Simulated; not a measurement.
All numbers below come from an electronic-structure code, DFT PBE+D3(BJ), scalar-relativistic, plane waves, PAW. All cells share a 420 eV cutoff and Γ-centred k meshes spaced at most about 0.3 Å⁻¹ (about 0.25 or finer for metals, 2π included). Collinear spin in cells that started with moments and kept them past the coarse steps, no spin elsewhere.

These are static total energies at zero pressure. All come from trial cells, and lower structures may exist.

**Question.** Which of these relaxed structures of PF2 is the lowest in energy?
1.

Space group P-6m2 (No. 187). a = 2.753 Å, b = 2.753 Å, c = 5.892 Å, α = 90.00°, β = 90.00°, γ = 120.00°
```tsv
atom	site	symmetry	x	y	z
P	1a	-6m2	0.0000	0.0000	0.0000
F	2h	3m.	0.3333	0.6667	0.2539
```

2.

Space group P4_2/mmc (No. 131). a = 5.494 Å, b = 5.494 Å, c = 6.512 Å, α = 90.00°, β = 90.00°, γ = 90.00°
```json
{"atom": "P", "site": "2e", "symmetry": "-4m2", "x": "0.0000", "y": "0.0000", "z": "0.2500"}
{"atom": "F", "site": "4j", "symmetry": "m2m.", "x": "0.2198", "y": "0.0000", "z": "0.0000"}
```

3.

Space group P4_2/mnm (No. 136). a = 4.591 Å, b = 4.591 Å, c = 4.677 Å, α = 90.00°, β = 90.00°, γ = 90.00°
| atom | site | symmetry | x | y | z |
| --- | --- | --- | --- | --- | --- |
| P | 2a | m.mm | 0.0000 | 0.0000 | 0.0000 |
| F | 4f | m.2m | 0.2677 | 0.2677 | 0.0000 |

4.

Space group P6/mmm (No. 191). a = 3.788 Å, b = 3.788 Å, c = 2.723 Å, α = 90.00°, β = 90.00°, γ = 120.00°
| atom | site | symmetry | x | y | z |
| --- | --- | --- | --- | --- | --- |
| P | 1b | 6/mmm | 0.0000 | 0.0000 | 0.5000 |
| F | 2d | -6m2 | 0.3333 | 0.6667 | 0.5000 |

**Answer.** 4. It has space group P6/mmm (No. 191); the next, 3, with space group P4_2/mnm (No. 136), lies 96 meV/atom higher. Largest moments: 4 no spin, 3 no spin, 1 no spin, 2 0.3 μB. Counting F atoms around P (those within 1.25 times the shortest such distance or 1.15 times the sum of covalent radii; the shortest distance is added where it is long for a bond), the lowest has P 6 from 2.2 Å and the next has P 2.

In P6/mmm, P-6m2 an odd number of electrons in the primitive cell allows no gap without spin; a larger cell or a magnetic state could open one. A magnetic state wasn't ruled out in cells without spin, among them P6/mmm, P4_2/mnm. The magnetic state reached may not be the lowest. Cells relaxed within their symmetry can be saddle points. Some structure types and database cells were kept out of the candidates from the start, so a known form may be missing.

Run times: 4 of the runs behind this (PBE+D3(BJ) cell relaxation; inputs of 3 to 6 atoms) took 43 s to 2.7 min of wall time each, on one thread of Intel Xeon at 2.7 GHz. Launch command: `dft run input.yaml --threads 1 --pin off --max-ram 2560MiB --backend cpu --events-out ev --progress --plain --runs-dir out`. The hosts were shared, so the times are rough. The program was a development build.
